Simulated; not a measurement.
## Structure relaxation of CoTe₂

Level of theory: DFT PBE, scalar-relativistic, plane waves, PAW. Cutoff 420 eV, Γ-centred k mesh, Gaussian smearing, no spin polarisation in the final step.

The start puts CoTe₂ on the fluorite structure type (Fm-3m, No. 225), with Co in place of Ca, Te in place of F, at a guessed volume.

```yaml
crystal:
  lattice:
    - [0.00000, 3.21234, 3.21234]
    - [3.21234, 0.00000, 3.21234]
    - [3.21234, 3.21234, 0.00000]
  atoms:
    - { symbol: Co, position: [0.00000, 0.00000, 0.00000] }
    - { symbol: Te, position: [0.25000, 0.25000, 0.25000] }
    - { symbol: Te, position: [0.75000, 0.75000, 0.75000] }
```

Cell and atoms relax at zero pressure; the relaxation can't lower the symmetry of the start.

Formation energies are uncorrected and refer to the elements' standard structures at the same level.

(1) Which crystal results?

(2) What are its volume, energy, density and gap?

Results:

(1) It keeps Fm-3m (No. 225). The result has the fluorite structure. Conventional cell: a = 6.467 Å. Co has 8 Te at 2.80 Å; around Te lie 4 Co at 2.80 Å and 6 Te at 3.23 Å.

Space group Fm-3m (No. 225). a = 6.467 Å, b = 6.467 Å, c = 6.467 Å, α = 90.00°, β = 90.00°, γ = 90.00°
| atom | site | symmetry | x | y | z |
| --- | --- | --- | --- | --- | --- |
| Co | 4a | m-3m | 0.0000 | 0.0000 | 0.0000 |
| Te | 8c | -43m | 0.2500 | 0.7500 | 0.7500 |

(2) The volume per atom is 22.54 Å³. The density is 7.71 g/cm³. The energy over the elements is 0.16 eV/atom and the gap on the 12×12×12 mesh is 0 eV (a metal).

The final run used a 12×12×12 mesh on its 3-atom cell and 0.10 eV smearing. The k mesh leaves about 4 meV/atom of noise in metals. Spin–orbit coupling is left out. A structure relaxed within its symmetry needn't be a true minimum. The steps took about 50 core-seconds in all.

Cost: 2 runs of about 0.82 core-minutes in all, on Arm Neoverse V1 (shared hosts).